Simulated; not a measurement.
## Structures of CoCl3: which is lowest?

Plane-wave DFT with scalar-relativistic PAW potentials, cutoff 420 eV, Γ-centred meshes chosen by cell and gap, Gaussian smearing with energies taken to zero width. Every cell was relaxed (cell and atoms) in a run of its own, within the symmetry of its start. Functional: PBE.

Relaxed structures (starts from databases or built by putting these elements on another compound's sites):
A. I4/mmm, 4 atoms in the computed cell, a = 3.638 Å, c = 13.644 Å; sites (symmetry × multiplicity) Co 4/mmm × 2, Cl -4m2 × 4 + 4/mmm × 2; start: built
B. Fm-3m, 4 atoms in the computed cell, a = 6.727 Å; sites (symmetry × multiplicity) Co m-3m × 4, Cl -43m × 8 + m-3m × 4; start: built
C. Pm-3m, 4 atoms in the computed cell, a = 4.332 Å; sites (symmetry × multiplicity) Co m-3m × 1, Cl 4/mm.m × 3; start: built

Question: Rank them by energy. Could pressure change the order?

Answer:
| structure | group | E − E(lowest) (meV/atom) | V (Å³/atom) | gap on mesh (eV) |
| --- | --- | --- | --- | --- |
| A | I4/mmm | 0.0 | 22.57 | 0.00 |
| B | Fm-3m | 138 | 19.02 | 0.00 |
| C | Pm-3m | 283 | 20.32 | 0.00 |

A is lowest, 138 meV/atom under B. B is denser by 3.54 Å³/atom, so pressure favours it: ΔE/ΔV, with ΔE in eV and 1 eV/Å³ = 160.2 GPa, gives about 6 GPa for equal enthalpy if both cells were rigid, a rough figure since the two compress differently. Other structures may lie lower than all of these, and vibrations aren't counted.

Moments started parallel, and an antiferromagnetic order may lie lower. Magnetic cells started from one order each; another order can shift an energy by tens of meV per atom.

Cost: 3 timed runs behind this (PBE cell relaxation; inputs of 4 atoms) took 36 s to 21 min of wall time each, on one thread of Intel Xeon Platinum 8581C (Emerald Rapids). Launch command: `dft run input.yaml --threads 1 --pin off --max-ram 2560MiB --backend cpu --events-out ev --progress --plain --runs-dir out`. The hosts were shared with other jobs. The program was a development build.
